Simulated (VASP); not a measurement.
# TaSiH4 (P6/mmm) in VASP: notebook

One crystal, TaSiH4, is run at these levels: PBE; tasks: single point, relaxation of cell and atoms.

Program: VASP 6.6.1. These are calculated values, not measurements. Logs are shortened: lines on timing, memory, paths and dates and some standing lists are left out, and cuts for length are marked.

## 1. The crystal as given

Symmetry: P6/mmm, No. 191, hexagonal system. The conventional cell has a = 3.005 Å, b = 3.005 Å, c = 6.010 Å, α = 90.00°, β = 90.00°, γ = 120.00°. Around Ta (site symmetry 6/mmm) lie 12 H at 2.03 Å. Si (site symmetry 6/mmm) is surrounded by 12 H at 2.62 Å and 2 Ta at 3.01 Å and 6 Si at 3.01 Å. Around H (site symmetry 3m) lie 3 H at 1.74 Å.

The cell was built by a generator and needn't be a form met in nature.

## 2. Single point, PBE (species swapped into the TaVB4 type (P6/mmm, No. 191))

The input, INCAR:

```
SYSTEM = TaSiH4
ALGO = Normal ; EDIFF = 1E-6
ENCUT = 520 ; GGA = PE
ISIF = 2 ; ISMEAR = 0
LASPH = .True. ; LCHARG = .False.
LREAL = .False. ; LWAVE = .False.
NBANDS = 18 ; NELM = 100
PREC = Accurate ; SIGMA = 0.1
```

The input, KPOINTS:

```
k-points
0
Gamma
  15 15 6
  0 0 0
```

The input, POSCAR:

```
TaSiH4
1.0
    3.0054363393      0.0000000000      0.0000000000
   -1.5027181696      2.6027842193      0.0000000000
    0.0000000000      0.0000000000      6.0104189390
Ta Si H
1 1 4
Direct
    0.0000000000      0.0000000000      0.0000000000
    0.0000000000      0.0000000000      0.5000000000
    0.3333333333      0.6666666667      0.8262428439
    0.3333333333      0.6666666667      0.1737571561
    0.6666666667      0.3333333333      0.8262428439
    0.6666666667      0.3333333333      0.1737571561
```

Potentials or basis: VASP PAW PBE potentials, release 64 (Ta_pv, Si, H).

The run is started by

```bash
$ cat potpaw_PBE.64/Ta_pv/POTCAR potpaw_PBE.64/Si/POTCAR potpaw_PBE.64/H/POTCAR > POTCAR
$ mpirun -np 1 vasp_std > vasp.out
```

OUTCAR:

```text
SYSTEM = TaSiH4
   EDIFF = 1E-6
   ENCUT = 520
   GGA = PE
   ISIF = 2
   ISMEAR = 0
   LASPH = .True.
   LREAL = .False.
   NELM = 100
   PREC = Accurate

 ion  position               nearest neighbor table
   1  0.000  0.000  0.000-   3 2.03   4 2.03   5 2.03   6 2.03   3 2.03   4 2.03   5 2.03   6 2.03
                             5 2.03   6 2.03   3 2.03   4 2.03   2 3.01   2 3.01
   2  0.000  0.000  0.500-   1 3.01   1 3.01
   3  0.333  0.667  0.826-   1 2.03   1 2.03   1 2.03
   4  0.333  0.667  0.174-   1 2.03   1 2.03   1 2.03
   5  0.667  0.333  0.826-   1 2.03   1 2.03   1 2.03
   6  0.667  0.333  0.174-   1 2.03   1 2.03   1 2.03

  LATTYP: Found a hexagonal cell.
 ALAT       =     3.0054363393
 C/A-ratio  =     1.9998490270

  Lattice vectors:

 A1 = (   3.0054363393,   0.0000000000,   0.0000000000)
 A2 = (  -1.5027181696,   2.6027842193,   0.0000000000)
 A3 = (   0.0000000000,   0.0000000000,   6.0104189390)

Analysis of symmetry for initial positions (statically):
=====================================================================
 Subroutine PRICEL returns:
 Original cell was already a primitive cell.

 Routine SETGRP: Setting up the symmetry group for a
 hexagonal supercell.

 Subroutine GETGRP returns: Found 24 space group operations
 (whereof 24 operations were pure point group operations)
 out of a pool of 24 trial point group operations.

The static configuration has the point symmetry D_6h.

Analysis of symmetry for dynamics (positions and initial velocities):
=====================================================================
 Subroutine PRICEL returns:
 Original cell was already a primitive cell.

 Routine SETGRP: Setting up the symmetry group for a
 hexagonal supercell.

 Subroutine GETGRP returns: Found 24 space group operations
 (whereof 24 operations were pure point group operations)
 out of a pool of 24 trial point group operations.

The dynamic configuration has the point symmetry D_6h.

 Subroutine INISYM returns: Found 24 space group operations
 (whereof 24 operations are pure point group operations),
 and found     1 'primitive' translations

----------------------------------------------------------------------------------------

                                     Primitive cell

  volume of cell :      47.0165

  direct lattice vectors                    reciprocal lattice vectors
     3.005436339  0.000000000  0.000000000     0.332730388  0.192101979  0.000000000
    -1.502718170  2.602784219  0.000000000     0.000000000  0.384203958  0.000000000
     0.000000000  0.000000000  6.010418939     0.000000000  0.000000000  0.166377753

  length of vectors
     3.005436339  3.005436339  6.010418939     0.384203958  0.384203958  0.166377753

  position of ions in fractional coordinates (direct lattice)
     0.000000000  0.000000000  0.000000000
     0.000000000  0.000000000  0.500000000
     0.333333333  0.666666667  0.826242844
     0.333333333  0.666666667  0.173757156
     0.666666667  0.333333333  0.826242844
     0.666666667  0.333333333  0.173757156

  ion indices of the primitive-cell ions
   primitive index   ion index
                 1           1
                 2           2
                 3           3
                 4           4
                 5           5
                 6           6

----------------------------------------------------------------------------------------

 KPOINTS: k-points

Automatic generation of k-mesh.
 Grid dimensions read from file:
 generate k-points for:   15   15    6

 Generating k-lattice:

  Cartesian coordinates                     Fractional coordinates (reciprocal lattice)
     0.022182026  0.012806799  0.000000000     0.066666667 -0.000000000  0.000000000
     0.000000000  0.025613597  0.000000000     0.000000000  0.066666667  0.000000000
     0.000000000  0.000000000  0.027729626     0.000000000  0.000000000  0.166666667

  Length of vectors
     0.025613597  0.025613597  0.027729626

  Shift w.r.t. Gamma in fractional coordinates (k-lattice)
     0.000000000  0.000000000  0.000000000

 Subroutine IBZKPT returns following result:
 ===========================================

 Found    108 irreducible k-points:

 Following reciprocal coordinates:
            Coordinates               Weight
  0.000000  0.000000  0.000000      1.000000
  0.066667  0.000000  0.000000      6.000000
  0.133333  0.000000  0.000000      6.000000
  0.200000 -0.000000  0.000000      6.000000
  0.266667  0.000000  0.000000      6.000000
  0.333333  0.000000  0.000000      6.000000
[... 16 lines left out ...]
  0.333333  0.200000  0.000000     12.000000
  0.400000  0.200000  0.000000      6.000000
 [... further k-points ...]
   k-points           NKPTS =    108   k-points in BZ     NKDIM =    108   number of bands    NBANDS=     18
   number of dos      NEDOS =    301   number of ions     NIONS =      6
   total plane-waves  NPLWV =  27648
   dimension x,y,z NGX =    24 NGY =   24 NGZ =   48
   dimension x,y,z NGXF=    48 NGYF=   48 NGZF=   96
   ions per type =               1   1   4
   NGX,Y,Z   is equivalent  to a cutoff of  13.28, 13.28, 13.28 a.u.
   NGXF,Y,Z  is equivalent  to a cutoff of  26.55, 26.55, 26.55 a.u.
 SYSTEM =  TaSiH4
   PREC   = accura    normal or accurate (medium, high low for compatibility)
   ISTART =      0    job   : 0-new  1-cont  2-samecut
   ICHARG =      2    charge: 1-file 2-atom 10-const
   ISPIN  =      1    spin polarized calculation?
   LNONCOLLINEAR =      F non collinear calculations
   LSORBIT =      F    spin-orbit coupling
   LASPH  =      T    aspherical Exc in radial PAW
   ENCUT  =  520.0 eV  38.22 Ry    6.18 a.u.   5.59  5.59 11.18*2*pi/ulx,y,z
   NELM   =    100;   NELMIN=  2; NELMDL= -5     # of ELM steps
   EDIFF  = 0.1E-05   stopping-criterion for ELM
   LREAL  =      F    real-space projection
   EDIFFG = 0.1E-04   stopping-criterion for IOM
   NSW    =      0    number of steps for IOM
   IBRION =     -1    ionic relax: 0-MD 1-quasi-New 2-CG
   NFREE  =      0    steps in history (QN), initial steepest desc. (CG)
   ISIF   =      2    stress and relaxation
   ISYM   =      2    0-nonsym 1-usesym 2-fastsym
   POTIM  = 0.5000    time-step for ionic-motion
   TEBEG  =    0.0;   TEEND  =   0.0 temperature during run
   PSTRESS=    0.0 pullay stress
   NELECT =      19.0000    total number of electrons
   NUPDOWN=      -1.0000    fix difference up-down
   EMIN   =  10.00;   EMAX   =-10.00  energy-range for DOS
   EFERMI =   0.00;   METHOD = LEGACY
   ISMEAR =     0;   SIGMA  =   0.10  broadening in eV -4-tet -1-fermi 0-gaus
   EFERMI_NEDOS =   21; number of points for ismear=-14 and -15
   IALGO  =     38    algorithm
   IMIX   =      4    mixing-type and parameters
     AMIX     =   0.40;   BMIX     =  1.00
     AMIX_MAG =   1.60;   BMIX_MAG =  1.00
  volume/ion in A,a.u.               =       7.84        52.88
  Fermi-wavevector in a.u.,A,eV,Ry     =   1.210345  2.287221 19.931654  1.464935
  Thomas-Fermi vector in A             =   2.345895
   LORBIT       =      0    0 simple, 1 ext, 2 COOP (PROOUT), +10 PAW based schemes
   GGA     = PE    functional components
   LHFCALC =     F    Hartree Fock is set to
   AEXX    =    0.0000 exact exchange contribution
   IVDW    =     0    specifies the selected vdW correction
   LEPSILON=     F    determine dielectric tensor
   LRPA    =     F    only Hartree local field effects (RPA)
 non-spin polarized calculation
 Gauss-broadening in eV      SIGMA  =   0.10
  energy-cutoff  :      520.00
  volume of cell :       47.02
 maximum number of plane-waves:      1289
 NGX is ok and might be reduce to    24
   NGX = 11   NGY = 11   NGZ = 23

 number of electron      18.9999995 magnetization

 Free energy of the ion-electron system (eV)
  ---------------------------------------------------
  ext. energy  EPLUGINS =         0.00000000
  ---------------------------------------------------
  free energy    TOTEN  =       -28.97794878 eV

  energy without entropy =      -28.96988024  energy(sigma->0) =      -28.97391451

 E-fermi :   6.0666     XC(G=0): -11.3239

 val. band max:        6.0626365956   @ k =   0.1333   0.0667   0.0000
 cond. band min:       6.0770970868   @ k =   0.2000   0.2000   0.3333
 fundamental gap:      0.0144604913
 Fermi energy:         6.0665912209

 k-point     1 :       0.0000    0.0000    0.0000
  band No.  band energies     occupation
      1     -29.0190      2.00000
      2     -28.7239      2.00000
      3     -28.7239      2.00000
      4      -6.9245      2.00000
      5      -2.8376      2.00000
      6      -2.4282      2.00000
[... 10 lines left out ...]
     17      16.3959      0.00000
     18      17.2827      0.00000

 k-point     2 :       0.0667    0.0000    0.0000
  band No.  band energies     occupation
      1     -29.0123      2.00000
      2     -28.7624      2.00000
      3     -28.7321      2.00000
      4      -6.7949      2.00000
      5      -2.7225      2.00000
      6      -2.4128      2.00000
[... 10 lines left out ...]
     17      16.4853      0.00000
     18      17.2326      0.00000

 k-point     3 :       0.1333    0.0000    0.0000
  band No.  band energies     occupation
      1     -28.9934      2.00000
      2     -28.8699      2.00000
      3     -28.7551      2.00000
      4      -6.4176      2.00000
      5      -2.3844      2.00000
      6      -2.3664      2.00000
[... 10 lines left out ...]
     17      15.7798      0.00000
     18      17.2924      0.00000

 k-point     4 :       0.2000   -0.0000    0.0000
  band No.  band energies     occupation
      1     -29.0247      2.00000
      2     -28.9655      2.00000
      3     -28.7889      2.00000
      4      -5.8249      2.00000
      5      -2.2886      2.00000
      6      -1.8514      2.00000
[... 375 lines left out ...]
      4      -3.0233      2.00000
      5      -1.6333      2.00000
      6      -0.2732      2.00000
[... 10 lines left out ...]
     17      13.0468      0.00000
     18      14.7220      0.00000

 k-point    23 :       0.3333    0.2000    0.0000
  band No.  band energies     occupation
      1     -29.4416      2.00000
      2     -29.0787      2.00000
      3     -28.8564      2.00000
      4      -2.1079      2.00000
      5      -1.3523      2.00000
      6      -0.6912      2.00000
[... 10 lines left out ...]
     17      12.6657      0.00000
     18      15.8327      0.00000

 k-point    24 :       0.4000    0.2000    0.0000
  band No.  band energies     occupation
      1     -29.4570      2.00000
      2     -29.0979      2.00000
      3     -28.8509      2.00000
      4      -1.4959      2.00000
      5      -1.2139      2.00000
      6      -1.0517      2.00000
[... 10 lines left out ...]
     17      12.5372      0.00000
     18      16.3888      0.00000

 [... further k-points ...]

------------------------ aborting loop because EDIFF is reached ----------------------------------------

  FORCE on cell =-STRESS in cart. coord.  units (eV):
  Direction    XX          YY          ZZ          XY          YZ          ZX
  --------------------------------------------------------------------------------------
  -------------------------------------------------------------------------------------
  Total        0.0219872      0.0219872     -0.0079040      0.0000000     -0.0000000      0.0000000
  in kB        0.7492563      0.7492563     -0.2693427      0.0000000     -0.0000000      0.0000000
  external PRESSURE =       0.4097233 kB  Pullay stress =       0.0000000 kB

 VOLUME and BASIS-vectors are now :
 -----------------------------------------------------------------------------
  energy-cutoff  :      520.00
  volume of cell :       47.02
      direct lattice vectors                 reciprocal lattice vectors
     3.005436339  0.000000000  0.000000000     0.332730388  0.192101979  0.000000000
    -1.502718170  2.602784219  0.000000000     0.000000000  0.384203958  0.000000000
     0.000000000  0.000000000  6.010418939     0.000000000  0.000000000  0.166377753

 POSITION                                       TOTAL-FORCE (eV/Angst)
 -----------------------------------------------------------------------------------
      0.00000      0.00000      0.00000        -0.000000      0.000000     -0.000000
      0.00000      0.00000      3.00521        -0.000000      0.000000     -0.000000
     -0.00000      1.73519      4.96607         0.000000      0.000000     -0.011461
     -0.00000      1.73519      1.04435         0.000000     -0.000000      0.011461
      1.50272      0.86759      4.96607        -0.000000      0.000000     -0.011461
      1.50272      0.86759      1.04435        -0.000000      0.000000      0.011461
 -----------------------------------------------------------------------------------
    total drift:                               -0.000000      0.000000      0.000000

  FREE ENERGIE OF THE ION-ELECTRON SYSTEM (eV)
  ---------------------------------------------------
  free  energy   TOTEN  =       -28.9779487839 eV

  energy  without entropy=      -28.9698802397  energy(sigma->0) =      -28.97391451
```

Wall time 33 s (1 thread of Intel Xeon 6975P-C (Granite Rapids), shared host); peak memory 0.24 GiB.

What came out:

| Quantity | Value |
| --- | --- |
| Free energy | -28.9779 eV |
| Pressure | 0.0 GPa |
| Largest force | 0.011 eV/Å |
| Band gap on the k mesh | none (metal or under the smearing width) |

Forces in eV/Å, atoms in the order of the input:
```
Ta   0.000  0.000  0.000
Si   0.000  0.000  0.000
H    0.000  0.000 -0.011
H    0.000  0.000  0.011
H    0.000  0.000 -0.011
H    0.000  0.000  0.011
```

Levels at points of the mesh, in eV from the Fermi level:
```tsv
k point	band 7	band 8	band 9	band 10	band 11	band 12
(0.00, 0.00, 0.00)	-1.25	-1.02	-1.02	1.55	1.57	2.16
(0.00, 0.00, 0.50)	-4.34	-1.02	-1.02	1.60	2.11	2.11
```

Spin-orbit coupling is left out, which matters for the levels of Ta.

## 3. Relaxation of cell and atoms, PBE (species swapped into the TaVB4 type (P6/mmm, No. 191))

The input, INCAR:

```
  ALGO = Normal
  EDIFF = 1E-6
  EDIFFG = -0.01
  ENCUT = 600
  GGA = PE
  IBRION = 2
  ISIF = 3
  ISMEAR = 0
  LASPH = T
  LCHARG = F
  LREAL = F
  LWAVE = F
  NELM = 100
  NSW = 100
  PREC = Accurate
  SIGMA = 0.1
```

The input, KPOINTS:

```
k-points
0
Gamma
  15 15 6
```

The input, POSCAR:

```
TaSiH4
1.0
    3.0018612596      0.0000000000      0.0000000000
   -1.5009306298      2.5996881095      0.0000000000
    0.0000000000      0.0000000000      6.1083571435
Ta Si H
1 1 4
Direct
    0.0000000000      0.0000000000      0.0000000000
    0.0000000000      0.0000000000      0.5000000000
    0.3333333333      0.6666666667      0.8325705121
    0.3333333333      0.6666666667      0.1674294879
    0.6666666667      0.3333333333      0.8325705121
    0.6666666667      0.3333333333      0.1674294879
```

Potentials or basis: VASP PAW PBE potentials, release 64 (Ta_pv, Si, H).

The run is started by

```bash
$ cat potpaw_PBE.64/Ta_pv/POTCAR potpaw_PBE.64/Si/POTCAR potpaw_PBE.64/H/POTCAR > POTCAR
$ mpirun -np 1 vasp_std > vasp.out
```

Run time: 2.1 min. Hardware: 1 thread of Intel Xeon 6975P-C (Granite Rapids), shared host; peak memory 0.26 GiB.

It converged, with:

| Property | Result |
| --- | --- |
| Free energy | -28.9808 eV |
| Relaxed volume | 7.84 Å³/atom |
| Relaxed cell | a = 3.008 Å, b = 3.008 Å, c = 6.007 Å, α = 90.00°, β = 90.00°, γ = 120.00° |
| Space group after relaxing (to 0.05 Å) | P6/mmm (No. 191) |
| Energy gained by relaxing | 2.6 meV/atom |
| Ionic steps | 8 |
| Pressure after relaxing | -0.1 GPa |
| Band gap on the k mesh | none (metal or under the smearing width) |

Forces on the atoms (eV/Å):
```
Ta   0.000  0.000  0.000
Si   0.000  0.000  0.000
H    0.000  0.000  0.002
H    0.000  0.000 -0.002
H    0.000  0.000  0.002
H    0.000  0.000 -0.002
```

Stress tensor (GPa, compression positive):
```
-0.17  0.00  0.00
 0.00 -0.17  0.00
 0.00  0.00  0.02
```

Step by step:
```tsv
step	energy change (eV)	largest force (eV/Å)	pressure (GPa)	volume (Å³)
1	0.0000	0.1618	0.49	47.67
2	-0.0059	0.1091	-0.58	47.84
3	-0.0081	0.0566	-1.60	48.01
4	-0.0125	0.0442	-0.98	47.65
5	-0.0152	0.0163	0.51	46.84
6	-0.0155	0.0231	0.15	47.04
7	-0.0157	0.0113	0.03	47.05
8	-0.0158	0.0022	-0.11	47.07
```

Final structure:
```
Ta Si H
1.0
     3.00797    0.00000    0.00000
    -1.50398    2.60498    0.00000
     0.00000    0.00000    6.00688
Ta Si H
1 1 4
Direct
  0.00000 0.00000 0.00000
  0.00000 0.00000 0.50000
  0.33333 0.66667 0.82597
  0.33333 0.66667 0.17403
  0.66667 0.33333 0.82597
  0.66667 0.33333 0.17403
```

Levels at points of the mesh, in eV from the Fermi level:
| k point | band 5 | band 6 | band 7 | band 8 | band 9 | band 10 | band 11 | band 12 | band 13 |
| --- | --- | --- | --- | --- | --- | --- | --- | --- | --- |
| (0.00, 0.00, 0.00) | -8.89 | -8.49 | -1.24 | -1.02 | -1.02 | 1.57 | 1.57 | 2.15 | 2.15 |
| (0.00, 0.00, 0.50) | -11.02 | -5.16 | -4.33 | -1.02 | -1.02 | 1.60 | 2.10 | 2.10 | 4.17 |

[end of part 1 of 2]
